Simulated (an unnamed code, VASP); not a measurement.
**Mn: VASP beside the unnamed code**

The input POSCAR:

```
Mn
1.0
    2.5384469893      0.0000000000      0.0000000000
   -1.2692234946      2.1983595788      0.0000000000
    0.0000000000      0.0000000000      2.3718614056
Mn
1
Direct
    0.0000000000      0.0000000000      0.0000000000
```

INCAR.step1

```
PREC = Accurate ; ENCUT = 600
ISMEAR = 0 ; SIGMA = 0.1
LREAL = F ; LASPH = T
NELM = 150 ; ISPIN = 2
MAGMOM = 3.64 ; LMAXMIX = 4
GGA = PE ; ALGO = Normal
EDIFF = 1E-4 ; LWAVE = T
LCHARG = F
```

Contents of INCAR.step2:

```
PREC = Accurate ; ENCUT = 600
EDIFF = 1E-6 ; ISMEAR = 0
SIGMA = 0.1 ; LREAL = F
LASPH = T ; NELM = 150
ALGO = Normal ; ISIF = 3
LWAVE = F ; LCHARG = F
ISPIN = 2 ; MAGMOM = 3.64
LORBIT = 11 ; LMAXMIX = 4
METAGGA = R2SCAN ; LMIXTAU = T
IBRION = 2 ; NSW = 90
EDIFFG = -0.04 ; ISTART = 1
```

The input KPOINTS:

```
regular mesh
0
Gamma
  9 9 8
```

Input for the unnamed code:

```yaml
crystal:
  lattice:
    - [2.5384469893, 0.0, 0.0]
    - [-1.2692234946, 2.1983595788, 0.0]
    - [0.0, 0.0, 2.3718614056]
  atoms:
    - { symbol: Mn, position: [0.0, 0.0, 0.0], spin: 3.64 }
basis:
  ecutwfc: 500
kpoints:
  mp_grid: { grid: [9, 9, 8] }
hamiltonian:
  xc: r2scan
scf:
  occupations: { method: gaussian, width: 0.1 }
  lower_state_search: "off"
output:
  forces: true
  stress: true
  eigenvalues: true
  populations: true
magnetization:
  spin_polarized: true
relax:
  adjacent_minimum: "off"
  f_tol: 0.04
  max_steps: 70
  cell: { stress_tol: 0.4 }
```

Alike in both runs: task relaxation of cell and atoms; functional r2SCAN; k mesh 9 × 9 × 8; occupations gaussian, width 0.1 eV; collinear spin.

```csv
,VASP,unnamed code
version,VASP 6.6.1,unnamed code
potentials or method,"VASP PAW PBE potentials, release 64 (Mn_pv)","scalar-relativistic, plane waves, PAW"
plane-wave cutoff (eV),600,500
valence electrons in the cell,13,15
```

```csv
,VASP,unnamed code,unnamed code less VASP
"gap on the k mesh at the Fermi level, each at its own relaxed structure (eV)",none,none,-
net moment per atom (μB),4.01,4.01,0.000
size of the moment on the site where the two differ most (μB),3.94,3.93,-0.010
relaxed volume (Å³/atom),17.00,17.03,+0.026
relaxed cell length with the largest relative difference (Å),2.627,2.629,+0.0021
energy change over the relaxation (meV/atom),-259,-267,-8.1
```

Site moments also hang on the region over which each program counts them. A gap of «none» marks a metal or a gap that the smearing closes. The two sets of potentials don't hold the same shells in valence.

Caveats: the volume moved by over 15 %; the PAW data sets were made with another functional, which shifts forces and pressure a little (VASP).
